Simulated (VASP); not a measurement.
# Si in VASP: one cell, several levels of theory, part 2 of 2

VASP 6.6.1, plane waves, PAW. Earlier steps stand in the parts before.

## Step 3: Single point with r2SCAN

Contents of INCAR:

```
ENCUT = 520.000000
SIGMA = 0.010000
EDIFF = 1.00e-07
ALGO = Normal
METAGGA = R2SCAN
PREC = Accurate
IBRION = -1
ISIF = 2
ISMEAR = 0
NBANDS = 11
NELM = 120
NSW = 0
LASPH = .TRUE.
LCHARG = .TRUE.
LELF = .TRUE.
LWAVE = .FALSE.
LREAL = .FALSE.
```

Contents of KPOINTS:

```
KPOINTS created by Atomic Simulation Environment
0
Gamma
8 8 8
0 0 0
```

Contents of KPOINTS_OPT:

```
special points
7
Reciprocal
0.0000000000 0.0000000000 0.0000000000 1
0.5000000000 0.0000000000 0.5000000000 1
0.6250000000 0.2500000000 0.6250000000 1
0.3750000000 0.3750000000 0.7500000000 1
0.5000000000 0.5000000000 0.5000000000 1
0.5000000000 0.2500000000 0.7500000000 1
0.0000000000 0.4192710000 0.4192710000 1
```

Contents of POSCAR:

```
Si
 1.0000000000000000
     0.0000000000000000    2.7357294901999998    2.7357294901999998
     2.7357294901999998    0.0000000000000000    2.7357294901999998
     2.7357294901999998    2.7357294901999998    0.0000000000000000
 Si
   2
Cartesian
  0.0000000000000000  0.0000000000000000  0.0000000000000000
  1.3678647451000001  1.3678647451000001  1.3678647451000001
```

Launch:

```bash
$ mpirun -np 1 vasp_std
```

Printed to the terminal (iteration lines stand in OSZICAR):

```text
POSCAR found type information on POSCAR Si
 POSCAR found :  1 types and       2 ions
 -----------------------------------------------------------------------------
|                                                                             |
|                                                                             |
|     You enforced a specific xc type in the INCAR file but a different       |
|     I HOPE YOU KNOW WHAT YOU ARE DOING!                                     |
|                                                                             |
 -----------------------------------------------------------------------------

 LDA part: xc-table for (None), standard interpolation
 POSCAR, INCAR and KPOINTS ok, starting setup
 FFT: planning ... GRIDC
 FFT: planning ... GRID_SOFT
 FFT: planning ... GRID
 WAVECAR not read
 entering main loop
 Start KPOINTS_OPT (optional k-point list driver)
k-point batch [1-7\7]
```

OSZICAR:

```text
N       E                     dE             d eps       ncg     rms          rms(c)
DAV:   1    -0.156841983121E+01   -0.15684E+01   -0.32282E+03   638   0.575E+02
DAV:   2    -0.181714752668E+02   -0.16603E+02   -0.15783E+02   829   0.851E+01
DAV:   3    -0.187082084709E+02   -0.53673E+00   -0.53547E+00   803   0.128E+01
DAV:   4    -0.187119188359E+02   -0.37104E-02   -0.37100E-02   744   0.137E+00
DAV:   5    -0.187119513862E+02   -0.32550E-04   -0.32550E-04   817   0.122E-01    0.588E+00
DAV:   6    -0.175449391904E+02    0.11670E+01   -0.12860E-01   704   0.210E+00    0.403E+00
DAV:   7    -0.175442765285E+02    0.66266E-03   -0.14041E-01   686   0.182E+00    0.298E-01
DAV:   8    -0.175434356297E+02    0.84090E-03   -0.56068E-03   704   0.413E-01    0.397E-01
DAV:   9    -0.175435517373E+02   -0.11611E-03   -0.33405E-04   746   0.143E-01    0.490E-02
DAV:  10    -0.175435677965E+02   -0.16059E-04   -0.79554E-06   713   0.213E-02    0.149E-02
DAV:  11    -0.175435707425E+02   -0.29460E-05   -0.14561E-06   772   0.796E-03    0.325E-03
DAV:  12    -0.175435708140E+02   -0.71535E-07   -0.75716E-08   497   0.171E-03
   1 F= -.17543571E+02 E0= -.17543571E+02  d E =-.201705E-12
       N       E                     dE             ncg
DAV:   1     0.475450913466E+03   -0.15535E+04      154
DAV:   2     0.353423634037E+03   -0.12203E+03      199
DAV:   3     0.348485738858E+03   -0.49379E+01      225
DAV:   4     0.348445196764E+03   -0.40542E-01      190
DAV:   5     0.348444877392E+03   -0.31937E-03      192
DAV:   6     0.348444875080E+03   -0.23119E-05      214
DAV:   7     0.348444875046E+03   -0.34304E-07      186
```

From OUTCAR:

```text
k-points           NKPTS =     29   k-points in BZ     NKDIM =     29   number of bands    NBANDS=     11

   NELECT =       8.0000    total number of electrons

   dimension x,y,z NGX =    30 NGY =   30 NGZ =   30
   dimension x,y,z NGXF=    60 NGYF=   60 NGZF=   60

  energy-cutoff  :      520.00
  volume of cell :       40.95
      direct lattice vectors                 reciprocal lattice vectors
     0.000000000  2.735729490  2.735729490    -0.182766608  0.182766608  0.182766608
     2.735729490  0.000000000  2.735729490     0.182766608 -0.182766608  0.182766608
     2.735729490  2.735729490  0.000000000     0.182766608  0.182766608 -0.182766608

 k-points in reciprocal lattice and weights: KPOINTS created by Atomic Simulation Env
   0.00000000  0.00000000  0.00000000       0.002
   0.12500000  0.00000000  0.00000000       0.016
   0.25000000  0.00000000  0.00000000       0.016
   0.37500000  0.00000000  0.00000000       0.016
   0.50000000  0.00000000  0.00000000       0.008
   0.12500000  0.12500000  0.00000000       0.012
   0.25000000  0.12500000  0.00000000       0.047
   0.37500000  0.12500000  0.00000000       0.047
[... 21 more k-points ...]

 E-fermi :   5.5561

 k-point     1 :       0.0000    0.0000    0.0000
  band No.  band energies     occupation
      1      -6.8554      2.00000
      2       5.5126      2.00000
      3       5.5126      2.00000
      4       5.5126      2.00000
      5       8.2602      0.00000
      6       8.2602      0.00000
      7       8.2602      0.00000
      8       9.2262      0.00000
      9      13.6281      0.00000
     10      13.6281      0.00000
     11      14.1109      0.00000

 k-point     2 :       0.1250    0.0000    0.0000
  band No.  band energies     occupation
      1      -6.6446      2.00000
      2       3.8851      2.00000
      3       5.2141      2.00000
      4       5.2141      2.00000
      5       8.2517      0.00000
      6       8.7004      0.00000
      7       8.7004      0.00000
      8      10.5754      0.00000
      9      13.1583      0.00000
     10      13.1583      0.00000
     11      14.8913      0.00000

 k-point     3 :       0.2500    0.0000    0.0000
  band No.  band energies     occupation
      1      -6.0301      2.00000
      2       1.4847      2.00000
      3       4.7227      2.00000
      4       4.7227      2.00000
      5       7.8001      0.00000
      6       9.2521      0.00000
      7       9.2521      0.00000
      8      12.8720      0.00000
      9      13.1307      0.00000
     10      13.1307      0.00000
     11      15.1327      0.00000

 k-point     4 :       0.3750    0.0000    0.0000
  band No.  band energies     occupation
      1      -5.1109      2.00000
      2      -0.5993      2.00000
      3       4.3785      2.00000
      4       4.3785      2.00000
      5       7.4397      0.00000
      6       9.2172      0.00000
      7       9.2172      0.00000
      8      13.9533      0.00000
      9      14.5713      0.00000
     10      14.5713      0.00000
     11      15.7776      0.00000

 k-point     5 :       0.5000    0.0000    0.0000
  band No.  band energies     occupation
      1      -4.4606      2.00000
      2      -1.6475      2.00000
      3       4.2603      2.00000
      4       4.2603      2.00000
      5       7.3115      0.00000
      6       9.1096      0.00000
      7       9.1096      0.00000
      8      13.8116      0.00000
      9      16.6149      0.00000
     10      16.6149      0.00000
     11      17.4604      0.00000

 k-point     6 :       0.1250    0.1250    0.0000
  band No.  band energies     occupation
      1      -6.5735      2.00000
      2       4.1578      2.00000
      3       4.6845      2.00000
      4       4.6845      2.00000
      5       7.7292      0.00000
      6       9.4422      0.00000
      7       9.4422      0.00000
      8      10.2590      0.00000
      9      12.4331      0.00000
     10      13.9447      0.00000
     11      15.1935      0.00000

 k-point     7 :       0.2500    0.1250    0.0000
  band No.  band energies     occupation
      1      -6.0896      2.00000
      2       2.2044      2.00000
      3       4.1526      2.00000
      4       4.2460      2.00000
      5       7.8830      0.00000
      6       9.4875      0.00000
      7      10.2463      0.00000
      8      10.6182      0.00000
      9      13.4687      0.00000
     10      14.1403      0.00000
     11      16.1824      0.00000

[... the tables of k-points 8 to 29 left out ...]

  Total       -0.4167059     -0.4167059     -0.4167059      0.0000000      0.0000000      0.0000000
  in kB      -16.3038713    -16.3038713    -16.3038713      0.0000000      0.0000000      0.0000000
  external PRESSURE =     -16.3038713 kB  Pullay stress =       0.0000000 kB

 POSITION                                       TOTAL-FORCE (eV/Angst)
 -----------------------------------------------------------------------------------
      0.00000      0.00000      0.00000         0.000000      0.000000      0.000000
      1.36786      1.36786      1.36786        -0.000000     -0.000000     -0.000000
 -----------------------------------------------------------------------------------
    total drift:                               -0.000000     -0.000000     -0.000000

  FREE ENERGIE OF THE ION-ELECTRON SYSTEM (eV)
  ---------------------------------------------------
  free  energy   TOTEN  =       -17.5435708140 eV

  energy  without entropy=      -17.5435708140  energy(sigma->0) =      -17.54357081
```

Hardware: 1 MPI rank of Intel Xeon Platinum 8488C, shared host.

The levels at the points of KPOINTS_OPT are read from vasprun.xml.

Near the gap, in eV above the top of the last filled band v; c is the band after it:

```csv
point,v−1,v,c,c+1
Γ,0.00,0.00,2.75,2.75
X,-2.95,-2.95,0.96,0.96
U,-4.38,-2.51,1.46,4.45
K,-4.38,-2.51,1.46,4.45
L,-1.25,-1.25,1.80,3.60
W,-3.93,-3.93,4.60,4.60
```

The r2SCAN gap is 0.81 eV and indirect (Γ to (0.00, 0.42, 0.42)), with 2.75 eV as the least direct one. Pressure: -1.63 GPa; the forces vanish within 0.01 eV/Å.

Axes a, b and c in the maps are those of this run's conventional cell (a, b, c = 5.471, 5.471, 5.471 Å).

Density in a lattice plane of the grid's cell (edges 5.47 and 5.47 Å, at 0.000 of the third edge), which holds Si.

Values in e/Å³, 12 rows by 12 columns:
```
 0.21  0.37  0.33  0.17  0.07  0.04  0.03  0.04  0.07  0.17  0.33  0.37
 0.34  0.33  0.26  0.17  0.10  0.07  0.06  0.07  0.10  0.17  0.26  0.33
 0.16  0.17  0.17  0.16  0.17  0.17  0.16  0.17  0.17  0.16  0.17  0.17
 0.06  0.07  0.10  0.17  0.26  0.33  0.34  0.33  0.26  0.17  0.10  0.07
 0.03  0.04  0.07  0.17  0.33  0.37  0.21  0.37  0.33  0.17  0.07  0.04
 0.02  0.03  0.06  0.16  0.34  0.21 -0.18  0.21  0.34  0.16  0.06  0.03
 0.03  0.04  0.07  0.17  0.33  0.37  0.21  0.37  0.33  0.17  0.07  0.04
 0.06  0.07  0.10  0.17  0.26  0.33  0.34  0.33  0.26  0.17  0.10  0.07
 0.16  0.17  0.17  0.16  0.17  0.17  0.16  0.17  0.17  0.16  0.17  0.17
 0.34  0.33  0.26  0.17  0.10  0.07  0.06  0.07  0.10  0.17  0.26  0.33
 0.21  0.37  0.33  0.17  0.07  0.04  0.03  0.04  0.07  0.17  0.33  0.37
-0.18  0.21  0.34  0.16  0.06  0.03  0.02  0.03  0.06  0.16  0.34  0.21
```
Columns run along the first of these edges and rows up along the second, over one cell in 12 and 12 even steps from the bottom left corner. Atoms in the plane (fractional): Si at (0.00, 0.00), Si at (0.50, 0.50).

ELF in the same plane.

Ten even steps from ' ' (0.01) to '@' (0.80):
```
..::++##%%%%**--..              ..--**%%%%##++::
==**%%@@@@%%**==::..          ..::==**%%@@@@%%**
##%%@@@@@@%%**==--::..........::--==**%%@@@@@@%%
##%%%%@@%%##**++====----------====++**##%%@@%%%%
++**********++**********++**********++**********
------====++**##%%@@%%%%##%%%%@@%%##**++====----
......::--==**%%@@@@@@%%##%%@@@@@@%%**==--::....
      ..::==**%%@@@@%%**==**%%@@@@%%**==::..    
        ..--**%%%%##++::..::++##%%%%**--..      
        ..--++####**--..  ..--**%%##++--..      
        ..--**%%%%##++::..::++##%%%%**--..      
      ..::==**%%@@@@%%**==**%%@@@@%%**==::..    
......::--==**%%@@@@@@%%##%%@@@@@@%%**==--::....
------====++**##%%@@%%%%##%%%%@@%%##**++====----
++**********++**********++**********++**********
##%%%%@@%%##**++====----------====++**##%%@@%%%%
##%%@@@@@@%%**==--::..........::--==**%%@@@@@@%%
==**%%@@@@%%**==::..          ..::==**%%@@@@%%**
..::++##%%%%**--..              ..--**%%%%##++::
  ..--**%%##++--..              ..--++####**--..
```
Columns run along the first of these edges and rows up along the second, over one cell in 24 and 20 even steps from the bottom left corner. Atoms in the plane (fractional): Si at (0.00, 0.00), Si at (0.50, 0.50).

Both are smooth fields of the valence electrons: close to the nuclei they are not physical.

The highest ELF values outside the cores: 0.95 on the Si–Si line, 1.0 Å from Si.

## Step 4: Summary

The summary covers parts 1 to 2.

```
 level  gap (eV)  pressure (GPa)  unnamed: gap (eV)  unnamed: pressure (GPa)
   PBE      0.61           -0.13              0.61                   -0.05
r2SCAN      0.81           -1.63              0.80                   -1.40
```

**Reading.** The gap spans 0.61 eV (PBE) to 0.81 eV (r2SCAN). At this one volume the pressure spans -1.6 GPa (r2SCAN) to -0.1 GPa (PBE): PBE wants the largest cell and r2SCAN the smallest. The two programs agree on the gap within 0.02 eV, far less than the spread between functionals. Each program uses its own PAW datasets and cutoff.

Wall time of the runs with 2 atoms in the input: PBE single point, 18 s; r2SCAN single point, 51 s. They ran on one MPI rank of Intel Xeon Platinum 8488C. Each time covers all that its run computed. The machines were shared, so the times are rough.
